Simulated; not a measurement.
## Relaxation: NbRu₃

The input file (plane waves):

```yaml
crystal:
  lattice:
    - [3.845214, 0.0, 0.0]
    - [0.0, 3.845214, 0.0]
    - [0.0, 0.0, 3.845214]
  atoms:
    - { symbol: Nb, position: [0.0, 0.0, 0.0] }
    - { symbol: Ru, position: [0.0, 0.5, 0.5] }
    - { symbol: Ru, position: [0.5, 0.0, 0.5] }
    - { symbol: Ru, position: [0.5, 0.5, 0.0] }
  symmetry: { tolerance: 0.0003 }
kpoints:
  mp_grid: { grid: [8, 8, 8], shift: [0, 0, 0] }
magnetization:
  spin_polarized: false
scf:
  occupations: { method: fermi_dirac, width: 0.012 }
  lower_state_search: "off"
hamiltonian:
  pseudopotentials: { kind: paw }
  xc: pbe
basis:
  ecutwfc: 420
  fft_grid_basis: typed
relax:
  max_steps: 80
  cell: { p_target: 0.0 }
  f_tol: 0.03
output:
  forces: true
  stress: true
  eigenvalues: true
  bader: true
  populations: true
  elf: true
  write_potential: true
  volumetric_format: npy
  dos:
    e_range: [-12, 8]
    de: 0.05
    projected: { site_lists: { Nb: [Nb], Ru: [Ru] } }
  write_density: true
checkpoint:
  read: saved_state
```

The command:

```bash
dft run input.yaml --threads 2 --pin off --max-ram 2560MiB --backend cpu --events-out ev --progress --plain --runs-dir out
```

Origin of the cell: a known structure type with other elements, at an estimated volume, so it need not be a known compound.

The saved state is a converged single point of the same cell.

Excerpt of the output:

```
Pseudopotentials: kind: paw
Pseudopotential: Nb, paw, valence charge 13, recommended cutoff 420 eV (normal), Nb.paw
Pseudopotential: Ru, paw, valence charge 16, recommended cutoff 420 eV (normal), Ru.paw
Functional definition: PBE
  exchange = pbe_x(kappa = kappa, mu = beta*pi^2/3)
  correlation = pbe_c(beta = beta)
Crystal: 4 atoms, lattice volume = 56.854 Å³
Basis set: ecut = 420 eV, 1141 PW (Γ), exchange–correlation on 54×54×54 points (8 copies of the dense FFT grid, shifted against one another)
Bands: 37, of which v1, the nominal top of the filled ones, is band 31 counted from 1 (30 counted from 0)
Symmetry: 48 space group operations
Space group: Pm-3m (ITA 221), of the structure as read, at distance tolerance 1.2e-3 Å
[… 6 lines left out …]
Initial density: read from a saved state, or passed on in memory by an earlier SCF of this step, an earlier step, the calling program or the single point that the run made first
Functional: x = pbe(κ = 0.804, μ = 0.219515), c = pbe(β = 0.066725)
SCF iter   1: F=—  HF=-22188.829128 eV  Δρ=6.82e-3  dr2=1.17e-2
SCF iter   2: F=—  HF=-22188.827936 eV  Δρ=3.31e-3  dr2=2.81e-3
SCF iter   3: F=—  HF=-22188.827572 eV  Δρ=4.20e-4  dr2=8.02e-5
SCF iter   4: F=—  HF=-22188.827511 eV  Δρ=7.54e-5  dr2=2.63e-6
SCF iter   5: F=—  HF=-22188.827511 eV  Δρ=2.19e-5  dr2=1.89e-7
SCF iter   6: F=-22188.827511 eV  HF=-22188.827511 eV  Δρ=3.29e-6  dr2=3.52e-9
relax step   1: F+E_penalty+E_count = -22188.827511 eV  Δ(F+E_penalty+E_count) = +0.000e0 eV  max|allowed force component| = 0.0 eV/Å  Δτ_max = 0.0000 Å  P = +11.101 GPa  Ω = 56.854 Å³  (6 SC […]
relax step   2: F+E_penalty+E_count = -22188.778256 eV  Δ(F+E_penalty+E_count) = +4.925e-2 eV  max|allowed force component| = 0.0 eV/Å  Δτ_max = 0.0000 Å  P = -12.086 GPa  Ω = 62.106 Å³  ener […]
relax step   3: F+E_penalty+E_count = -22188.899500 eV  Δ(F+E_penalty+E_count) = -7.199e-2 eV  max|allowed force component| = 0.0 eV/Å  Δτ_max = 0.0000 Å  P = -0.914 GPa  Ω = 59.253 Å³  energ […]
relax step   4: F+E_penalty+E_count = -22188.900148 eV  Δ(F+E_penalty+E_count) = -6.486e-4 eV  max|allowed force component| = 0.0 eV/Å  Δτ_max = 0.0000 Å  P = -0.060 GPa  Ω = 59.063 Å³  energ […]
relax step   5: F+E_penalty+E_count = -22188.900156 eV  Δ(F+E_penalty+E_count) = -7.427e-6 eV  max|allowed force component| = 0.0 eV/Å  Δτ_max = 0.0000 Å  P = +0.000 GPa  Ω = 59.050 Å³  energ […]
relax step   6: F+E_penalty+E_count = -22188.900899 eV  Δ(F+E_penalty+E_count) = -7.431e-4 eV  max|allowed force component| = 0.0 eV/Å  Δτ_max = 0.0000 Å  P = -0.013 GPa  Ω = 59.050 Å³  stress off target by 1.32e-2 GPa […]
SCF 6 converged in 9 iterations: F = -22188.900899 eV  dr2 = 2.65e-17
basis re-selected at this cell: Δ(F+E_penalty+E_count) = -7.431e-4 eV, ΔP = -0.014 GPa vs the last step (what re-selecting the basis moved, of the pressure what is left beyond the Pulay corre […]
SCF converged after 9 iterations
Free energy (F): -22188.900899 eV
Harris-Foulkes:  -22188.900899 eV  (|F-HF|=0.00e0)
Internal energy: -22188.899401 eV  (E = F + TS)
E sigma→0 (E₀):  -22188.900150 eV
Entropy (-TS):   -0.001498 eV (-0.374 meV/atom)
Fermi energy:    21.419507 eV
--- Per-component energies (eV) ---
  E_band       = -261.442550
  E_kinetic    = 1939.016364
  E_local      = -4673.582190  (includes V_loc(G=0)·N_el)
  E_nonlocal   = 1148.502005
  E_hartree    = 1514.709122
  E_xc         = -747.880798
  E_vxc        = -931.489131  (∫ρ·V_xc dr)
  E_paw        = -13455.816262  (= ΣΔE_a)
  E_vpaw       = -773.307341  (= ΣTr[D̂ρ^β])
  E_aug_tail   = -0.000501  (compensation charges beyond the density's cutoff)
  E_ewald      = -7913.847140
  E_smearing   = -0.001498  (= −TS)
  Σ components = -22188.900899   (vs F -22188.900899, Δ=0.00e0)
--- Forces (eV/Å), atoms counted from 1 ---
  atom   1  Nb     0.000000     0.000000     0.000000
  atom   2  Ru     0.000000     0.000000     0.000000
  atom   3  Ru    -0.000000     0.000000     0.000000
  atom   4  Ru    -0.000000     0.000000     0.000000
  max |Σ_I F_I| component: 0.0 eV/Å
--- Stress (GPa, compression-positive) ---
       -0.013213      -0.000000      -0.000000
       -0.000000      -0.013213       0.000000
       -0.000000       0.000000      -0.013213
  P = ⅓ Tr σ = -0.0132 GPa (-0.132 kbar)
--- Relaxed structure (5 steps of the walk, 4 accepted, 1 SCFs on fresh bases) ---
  F+E_penalty+E_count = -22188.900899 eV   max|allowed force component| = 0.0 eV/Å   (the final SCF, on the basis selected at the relaxed cell)
  cell:  # Å, volume = 59.0502 Å³
    - [3.894100, 0.0, 0.0]
    - [0.0, 3.894100, 0.0]
    - [0.0, 0.0, 3.894100]
  atoms:
    - { symbol: Nb, position: [0.0, 0.0, 0.0] }
    - { symbol: Ru, position: [0.0, 0.5, 0.5] }
    - { symbol: Ru, position: [0.5, 0.0, 0.5] }
    - { symbol: Ru, position: [0.5, 0.5, 0.0] }
--- Löwdin populations: 4 sites ---
  site symbol       q [e]
     0     Nb     12.8667
     1     Ru     15.9413
     2     Ru     15.9413
     3     Ru     15.9413
  spilling = 0.005073 (of n_electrons = 61.000000)
--- Bader charges: 4 sites ---
  site symbol  charge [e]  shift [e]
     0     Nb      1.2496     0.0005
     1     Ru     -0.4165     0.0002
     2     Ru     -0.4165     0.0002
     3     Ru     -0.4165     0.0002
  estimated error of the sums over rays = 3.9e-4 e
```

Before:

Space group Pm-3m (No. 221); the run's cell has a = 3.845 Å, b = 3.845 Å, c = 3.845 Å, α = 90.00°, β = 90.00°, γ = 90.00°. Shortest distances: Nb–Ru 2.72 Å, Ru–Ru 2.72 Å.

After:

Space group Pm-3m (No. 221); the run's cell has a = 3.894 Å, b = 3.894 Å, c = 3.894 Å, α = 90.00°, β = 90.00°, γ = 90.00°. Shortest distances: Nb–Ru 2.75 Å, Ru–Ru 2.75 Å.

| Quantity | Value |
| --- | --- |
| Free energy lowered by | 18.3 meV/atom |
| Volume change | 3.86 % |
| Final pressure | -0.01 GPa |
| Relaxation steps listed | 6 |
| Formation energy (elements under the same functional, gases as molecules, uncorrected) | -0.136 eV/atom |
| Gap on the mesh | none (metal) |

Caveats: no moments, though an odd count or open d shells may carry them; the relaxation held the start's symmetry, so the end may be a saddle point.

The run took 17 s on 2 threads of Arm Neoverse V2 (shared host), peak memory 0.39 GiB, from a saved density.
